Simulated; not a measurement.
An input:

```yaml
crystal:
  lattice:
    - [0.0, 2.4531002765, 2.4531002765]
    - [2.4531002765, 0.0, 2.4531002765]
    - [2.4531002765, 2.4531002765, 0.0]
  atoms:
    - { symbol: Fe, position: [0.125, 0.125, 0.125], spin: 2.497 }
    - { symbol: Fe, position: [0.875, 0.875, 0.875], spin: -0.851 }
hamiltonian:
  xc: r2scan
  pseudopotentials:
    kind: paw
    paw:
      Fe: "pseudopotentials/Fe.paw"
basis:
  ecutwfc: 500
  fft_grid_basis: typed
kpoints:
  mp_grid: { grid: [12, 12, 12], shift: [0, 0, 0] }
magnetization:
  spin_polarized: true
scf:
  occupations: { method: fermi_dirac, width: 0.05 }
  lower_state_search: "off"
output:
  stress: true
```

Terminal output

```
Engine: dft, x86_64-unknown-linux-gnu
Pseudopotentials: kind: paw
Pseudopotential: Fe, paw, valence charge 16, recommended cutoff 500 eV (meta_gga) 
Functional definition: r2SCAN
  parameter k0 = 0.174
  parameter k1 = 0.065
  parameter a1 = 4.9479
  exchange = r2scan_x(k0 = k0, k1 = k1, a1 = a1)
  correlation = r2scan_c
Crystal: 2 atoms, lattice volume = 29.524 Å³
Basis set: ecut = 500 eV, 749 PW (Γ), exchange–correlation on 108×108×108 points (64 copies of the dense FFT grid, shifted against one another)
Bands: 22, of which v1, the nominal top of the filled ones, is band 16 counted from 1 (15 counted from 0)
Symmetry: 24 space group operations
Space group: F-43m (ITA 216), of the structure as read, at distance tolerance 3.1e-5 Å
Magnetic group: BNS 216.74 (UNI 1576), of the structure as read, at distance tolerance 3.1e-5 Å
k-points: 72 of 1728 (time reversal used)
Non-local potential: Fe, projectors of the file, l = 0: 3, l = 1: 2, l = 2: 3, l = 3: 1
PAW form: soft (Blöchl's): semilocal exchange-correlation on the pseudo side does not see the compensation charge
PAW frozen core: Fe, regenerated for the run's functional (the file was generated under x = pbe(κ = 0.804, μ = 0.2195149727645171), c = pbe(β = 0.06672455060314922))
PAW one-centre angular grid: Fe, 590 points (default); XC on 160 Gauss nodes
Initial density: superposition of atomic densities (chi_scale 0.1, normalization cell)
Starting moments: Σ|m| = 3.348 μB on 2 of 2 sites
Initial wavefunctions: pseudopotential atomic-orbital guess
Functional: x = r2scan, c = r2scan; τ floored in thin density (d = 2e-4 eV/Å³)
SCF iter   1: F=-8966.524768 eV  HF=-8967.723881 eV  |F-HF|=1.20e0  |Δ(HF+E_count)|=         —  Δρ=5.19e-2 (↑5.19e-2 ↓3.61e-2)  dr2=1.99e0  dr2_τ=4.84e-2  dr2_m=1.08e-1  M=1.336 μB ∫|m|=2.879 μB  β_m=0.30  ethr=3.10e-3  ⟨swp⟩=5.0  Hψ=13090  notcnv=0
spin=Collinear: Kerker preconditioning applied to the charge; magnetization (m = ρ↑ − ρ↓) channel mixes plain (no charge-response kernel on spin).
SCF iter   2: F=-8963.996566 eV  HF=-8967.966910 eV  |F-HF|=3.97e0  |Δ(HF+E_count)|=   2.43e-1  Δρ=9.96e-2 (↑4.89e-2 ↓9.96e-2)  dr2=4.61e0  dr2_τ=3.21e-2  dr2_m=5.00e-1  M=0.791 μB ∫|m|=2.497 μB  β_m=0.30  ethr=3.10e-3  ⟨swp⟩=3.1  Hψ=6244  notcnv=0  defer=40  κ⁻¹=1.0e0(r=1)
SCF iter   3: F=-8967.869373 eV  HF=-8967.842678 eV  |F-HF|=2.67e-2  |Δ(HF+E_count)|=   1.24e-1  Δρ=2.45e-2 (↑2.45e-2 ↓2.35e-2)  dr2=3.61e-1  dr2_τ=5.85e-3  dr2_m=7.32e-2  M=1.096 μB ∫|m|=2.655 μB  β_m=0.30  ethr=3.10e-3  ⟨swp⟩=2.8  Hψ=5168  notcnv=0  defer=40  κ⁻¹=1.2e-3(r=2)
SCF iter   4: F=-8967.919763 eV  HF=-8967.893101 eV  |F-HF|=2.67e-2  |Δ(HF+E_count)|=   5.04e-2  Δρ=1.91e-2 (↑1.91e-2 ↓1.14e-2)  dr2=4.59e-2  dr2_τ=1.77e-3  dr2_m=5.24e-2  M=1.091 μB ∫|m|=2.616 μB  β_m=0.30  ethr=1.13e-3  ⟨swp⟩=2.6  Hψ=5931  notcnv=0  defer=36  κ⁻¹=1.1e-4(r=3)
...
SCF iter  48: F=-8967.989172 eV  HF=-8967.989174 eV  |F-HF|=1.65e-6  |Δ(HF+E_count)|=   4.42e-4  Δρ=2.07e-4 (↑1.61e-4 ↓2.07e-4)  dr2=1.69e-6  dr2_τ=4.27e-7  dr2_m=8.52e-6  M=0.671 μB ∫|m|=1.096 μB  ethr=1.92e-9  ⟨swp⟩=3.9  Hψ=16098  notcnv=0
SCF iter  49: F=-8967.989261 eV  HF=-8967.989272 eV  |F-HF|=1.11e-5  |Δ(HF+E_count)|=   9.79e-5  Δρ=1.20e-4 (↑9.18e-5 ↓1.20e-4)  dr2=1.14e-5  dr2_τ=5.28e-8  dr2_m=2.54e-7  M=0.619 μB ∫|m|=0.839 μB  ethr=1.92e-9  ⟨swp⟩=3.6  Hψ=13712  notcnv=0
SCF iter  50: F=-8967.989274 eV  HF=-8967.989274 eV  |F-HF|=6.66e-7  |Δ(HF+E_count)|=   2.61e-6  Δρ=2.55e-5 (↑1.95e-5 ↓2.55e-5)  dr2=6.08e-7  dr2_τ=4.26e-9  dr2_m=1.44e-8  M=0.625 μB ∫|m|=0.865 μB  ethr=1.92e-9  ⟨swp⟩=3.0  Hψ=12655  notcnv=0
SCF iter  51: F=-8967.989274 eV  HF=-8967.989274 eV  |F-HF|=7.36e-8  |Δ(HF+E_count)|=   2.40e-8  Δρ=1.04e-5 (↑6.56e-6 ↓1.04e-5)  dr2=8.02e-8  dr2_τ=3.52e-10  dr2_m=1.95e-9  M=0.625 μB ∫|m|=0.865 μB  ethr=3.13e-10  ⟨swp⟩=3.0  Hψ=11565  notcnv=0
SCF iter  52: F=-8967.989274 eV  HF=-8967.989274 eV  |F-HF|=1.72e-9  |Δ(HF+E_count)|=   5.12e-9  Δρ=2.78e-6 (↑2.78e-6 ↓4.10e-7)  dr2=1.81e-9  dr2_τ=1.31e-11  dr2_m=5.84e-10  M=0.625 μB ∫|m|=0.866 μB  ethr=2.51e-10  ⟨swp⟩=2.5  Hψ=9932  notcnv=0
SCF iter  53: F=-8967.989274 eV  HF=-8967.989274 eV  |F-HF|=1.71e-9  |Δ(HF+E_count)|=    0.00e0  Δρ=2.79e-6 (↑2.79e-6 ↓4.14e-7)  dr2=1.80e-9  dr2_τ=1.32e-11  dr2_m=5.87e-10  M=0.625 μB ∫|m|=0.866 μB  ethr=5.64e-12  ⟨swp⟩=1.3  Hψ=9945  notcnv=0
SCF 1 converged in 53 iterations: F = -8967.989274 eV  dr2 = 1.80e-9
SCF converged after 53 iterations
Stability not told: the SCF's own minimisation came to no verdict on its close; the lowest value that the minimisation read is 1.3e-2 (residual 4.4e-7): no lower mode is shown, and none is ruled out
Magnetization: 0.6251 μB (16.3125 up, 15.6875 down)
Absolute magnetization: 0.9370 μB (∫|ρ↑−ρ↓|, with the PAW one-centre terms)
Spin contamination: 0.0673 ħ² per cell (⟨S²⟩ above its minimum at these occupations)
Per-site moments (μB) at R_I (Å): [(0.6538858984011633, 0.8763344524603472), (-0.00578411947772438, 0.8763344524603472)]
Free energy (F): -8967.989274 eV
Harris-Foulkes:  -8967.989274 eV  (|F-HF|=1.71e-9)
Internal energy: -8967.970531 eV  (E = F + TS)
E sigma→0 (E₀):  -8967.979903 eV
Entropy (-TS):   -0.018744 eV (-9.372 meV/atom)
Fermi energy:    13.142546 eV
--- Per-component energies (eV) ---
  E_band       = -636.194444
  E_kinetic    = 711.917293
  E_local      = -5344.745860  (includes V_loc(G=0)·N_el)
  E_nonlocal   = 438.799159
  E_hartree    = 2256.935263
  E_xc         = -225.825462
  E_vxc        = -335.882217  (∫ρ·V_xc dr)
  E_paw        = -2757.062921  (= ΣΔE_a)
  E_vpaw       = -644.776065  (= ΣTr[D̂ρ^β])
  E_aug_tail   = 0.000588  (compensation charges beyond the density's cutoff)
  E_vtau       = 24.622497  (kinetic-family band-sum trace: ∫τ·v_τ [+ j·A + Jᵃ·Aᵃ] dr)
  E_ewald      = -4047.409641
  E_core_change = -0.578950  (= ΣΔE_core)
  E_smearing   = -0.018744  (= −TS)
  E_closure    = 0.000000  (closes the sum)
  Σ components = -8967.989274   (vs F -8967.989274, Δ=0.00e0)
--- Stress (GPa, compression-positive) ---
       -7.552724       0.000000       0.000000
       -0.000000      -7.552724       0.000000
        0.000000      -0.000000      -7.552724
  P = ⅓ Tr σ = -7.5527 GPa (-75.527 kbar)
--- Band table (eV; the first three rows and the last of 144) ---
  k-point 0 ↑: bands = ["-77.6427", "-76.9757", "-42.4449", "-42.4449", "-42.4449", "-41.6444", "-41.6444", "-41.6444", "6.2124", "9.9504", "9.9504", "10.4383", "10.4383", "10.4383", "12.6693", "12.6693", "12.6693", "13.9185", "13.9185", "27.6174", "27.6174", "27.6174"]
  k-point 1 ↑: bands = ["-77.6400", "-76.9782", "-42.4484", "-42.4484", "-42.4445", "-41.6457", "-41.6409", "-41.6409", "6.3590", "9.9065", "9.9065", "10.4475", "10.5200", "10.5200", "12.5910", "12.6445", "12.6445", "13.9329", "13.9329", "25.1338", "26.6744", "26.6744"]
  k-point 2 ↑: bands = ["-77.6325", "-76.9851", "-42.4578", "-42.4578", "-42.4436", "-41.6494", "-41.6316", "-41.6316", "6.7882", "9.8495", "9.8495", "10.4832", "10.6659", "10.6659", "12.3695", "12.6006", "12.6006", "13.9646", "13.9646", "22.5098", "25.7812", "25.7812"]
  k-point 71 ↓: bands = ["-77.0194", "-76.5797", "-42.0315", "-42.0301", "-41.7691", "-41.3308", "-41.0636", "-41.0621", "9.6285", "9.6529", "10.9697", "11.1995", "11.5816", "11.8539", "12.1801", "12.4905", "14.7429", "14.7770", "16.5138", "16.5398", "16.8995", "16.9964"]
```

Launched by

```sh
dft run input.yaml --threads 1 --pin off --max-ram 3584MiB --backend cpu --events-out ev --progress --plain --runs-dir out
```

On 1 thread of Intel(R) Xeon(R) Platinum 8259CL CPU @ 2.50GHz (Skylake/Cascade Lake) (shared host) this took about 270 s of wall time and 270 s of CPU time.
